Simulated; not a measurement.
# Ti5Si3 under strain — coordination and 49Ti quadrupole coupling

Cell: a COD entry, relaxed with PBE at fixed cell and then changed (z stretched by 3 %, ions relaxed).

```xyz
16
Lattice="7.4650 0.0000 0.0000 -3.7325 6.4649 0.0000 0.0000 0.0000 5.3169" Properties=species:S:1:pos:R:3 pbc="T T T"
Ti    0.0000    4.3099    0.0000
Ti    3.7325    2.1550    2.6584
Ti    3.7325    2.1550    0.0000
Ti    0.0000    4.3099    2.6584
Ti    1.8869    0.0000    1.3292
Ti    0.9434    1.6341    3.9876
Ti   -0.9434    1.6341    1.3292
Ti    5.5781    0.0000    3.9876
Ti    2.7891    4.8308    1.3292
Ti   -2.7891    4.8308    3.9876
Si    4.5448    0.0000    1.3292
Si    2.2724    3.9359    3.9876
Si   -2.2724    3.9359    1.3292
Si    2.9202    0.0000    3.9876
Si    1.4601    2.5290    1.3292
Si   -1.4601    2.5290    3.9876
```

Atoms are numbered from 1 in the order listed; like atoms form one site, named after its first atom.

All values are calculated (DFT, PBE, plane waves and PAW, scalar-relativistic, 420 eV cutoff, Γ-centred 6×6×7 k-points, Fermi–Dirac smearing 0.05 eV), not measured.

Q(49Ti) = 247.0 mb.

(1) Order the Ti environments from the weakest to the strongest quadrupole coupling.
A. Ti5: 5 Si at 2.56–2.85 Å, 10 Ti at 3.13–3.27 Å
B. Ti1: 8 Ti at 2.66–3.13 Å, 6 Si at 2.66 Å

Answers

(1) B (9.95 MHz, η = 0.00), A (26.6 MHz, η = 0.14).

An axis of threefold or higher order runs through Ti1, so V_zz lies along it and η is zero.

The run finds no gap above 0.1 eV (a metal, or nearly one), so the gradients can move by 10 % or more with the k-mesh.

Run time: the run behind this (16 atoms in its input) took 16 s of wall time on 4 threads of AMD EPYC 9R45 (Zen 5), with a peak memory of 1.2 GiB. Launch command: `dft run input.yaml --threads 4 --pin off --max-ram 8192MiB --backend cpu --events-out ev --progress --plain --runs-dir out`. The host was shared, and the program was a development build.
